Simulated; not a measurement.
Theory: DFT PBE, scalar-relativistic, plane waves, PAW. Settings: cutoff 420 eV, Γ-centred meshes spaced at most about 0.3 Å⁻¹, and about 0.25 Å⁻¹ or finer for metals (2π included), Gaussian smearing. Spin is collinear.

Each guess is relaxed in cell and atoms at zero pressure, on a coarse mesh first where it starts far from rest and then on a converged one. The steps can't lower the symmetry of the start, but it can rise. Energies are static (0 K, no zero-point motion).

Two unrelaxed guesses for Al₃CrB:

Guess 1. (collinear spin from parallel moments)

```
CELL_PARAMETERS angstrom
3.99919 0.00000 0.00000
0.00000 3.99919 0.00000
0.00000 0.00000 3.99919
ATOMIC_POSITIONS crystal
Al 0.50000 0.00000 0.50000
Al 0.00000 0.50000 0.50000
Al 0.50000 0.50000 0.00000
Cr 0.50000 0.50000 0.50000
B 0.00000 0.00000 0.00000
```

Guess 2. (collinear spin from parallel moments)

```
CELL_PARAMETERS angstrom
3.90353 0.00000 0.00000
0.00000 3.90353 0.00000
0.00000 0.00000 3.90353
ATOMIC_POSITIONS crystal
Al 0.00000 0.50000 0.00000
Al 0.00000 0.00000 0.50000
Al 0.50000 0.00000 0.00000
Cr 0.50000 0.50000 0.50000
B 0.00000 0.00000 0.00000
```

Task: Do they relax into the same structure? If not, which is lower?

Result: No. Guess 2 ends lower, by 0.90 eV/atom. Guess 1: Pm-3m at 12.8 Å³/atom → Pm-3m (antiperovskite type) at 20.3 Å³/atom; Guess 2: Pm-3m at 11.9 Å³/atom → Pm-3m (antiperovskite type) at 14.8 Å³/atom. Counting Al or Cr atoms around B (for each partner element, those within 1.25 times its shortest distance or 1.15 times the sum of covalent radii, where it is the nearest in units of that sum or under 1.3; the shortest distance is added where it is long for a bond), the end of guess 1 has B 12 from 3.3 Å and the end of guess 2 has B 6. End of guess 1. Conventional cell: a = 4.662 Å. Al has 2 Cr at 2.33 Å, 4 B at 3.30 Å and 8 Al at 3.30 Å; around Cr lie 6 Al at 2.33 Å; around B lie 12 Al at 3.30 Å (long contacts). End of guess 2. Conventional cell: a = 4.194 Å. Al has 2 B at 2.10 Å, 4 Cr at 2.97 Å and 8 Al at 2.97 Å; Cr has 12 Al at 2.97 Å; B has 6 Al at 2.10 Å.

Ends held by symmetry can be saddle points. Neither end is the lowest form computed: that has space group C2 (No. 5) and lies 0.42 eV/atom below the better end. Even the lowest of the cells shown lies +0.47 eV/atom against the elements. Another magnetic order may lie lower. Some types were kept out of the candidates beforehand, so the set may lack a known form.
